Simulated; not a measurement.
# Cd2TeSe: the cost of one run

Method: DFT PBE, scalar-relativistic, plane waves, PAW.

1 further run of the same task is left out (it didn't finish).

### Step 1. The starting structure

Symmetry: P-4m2, No. 115, tetragonal system. Conventional cell: a = 4.500 Å, b = 4.500 Å, c = 6.326 Å, α = 90.00°, β = 90.00°, γ = 90.00°. Cd (site symmetry 2mm) has 2 Se at 2.69 Å and 2 Te at 2.82 Å as nearest neighbours. Around Te (site symmetry -4m2) lie 4 Cd at 2.82 Å. Se (site symmetry -4m2) is surrounded by 4 Cd at 2.69 Å.

As a file:

```
CELL_PARAMETERS angstrom
4.49985 0.00000 0.00000
0.00000 4.49985 0.00000
0.00000 0.00000 6.32643
ATOMIC_POSITIONS crystal
Cd 0.50000 0.00000 0.76768
Cd 0.00000 0.50000 0.23232
Te 0.00000 0.00000 0.50000
Se 0.50000 0.50000 0.00000
```

This is candidate A: structure listed in a database for this formula (P-4m2, No. 115).

(A quick probe on a coarse mesh, which set the mesh and smearing, is not shown.)

### Step 3. Full relaxation (candidate A)

The input, input.yaml:

```yaml
crystal:
  lattice:
    - [4.49985249, 0.0, 0.0]
    - [0.0, 4.49985249, 0.0]
    - [0.0, 0.0, 6.32643334]
  atoms:
    - { symbol: Cd, position: [0.5, 0.0, 0.7676849] }
    - { symbol: Cd, position: [0.0, 0.5, 0.2323151] }
    - { symbol: Te, position: [0.0, 0.0, 0.5] }
    - { symbol: Se, position: [0.5, 0.5, 0.0] }
basis:
  ecutwfc: 420
kpoints:
  mp_grid: { grid: [8, 8, 6] }
hamiltonian:
  xc: pbe
scf:
  occupations: { method: gaussian, width: 0.02 }
output:
  forces: true
  stress: true
  eigenvalues: true
relax:
  adjacent_minimum: "off"
  f_tol: 0.01
  max_steps: 80
  cell: { stress_tol: 0.05 }
```

Command:

```sh
dft run input.yaml --threads 1 --pin off --max-ram 2560MiB --backend cpu --events-out ev --progress --plain --runs-dir out
```

Q: Estimate wall time and peak memory on 1 thread of Arm Neoverse V2, shared host.

About 2 min, with a peak of 0.54 GiB.
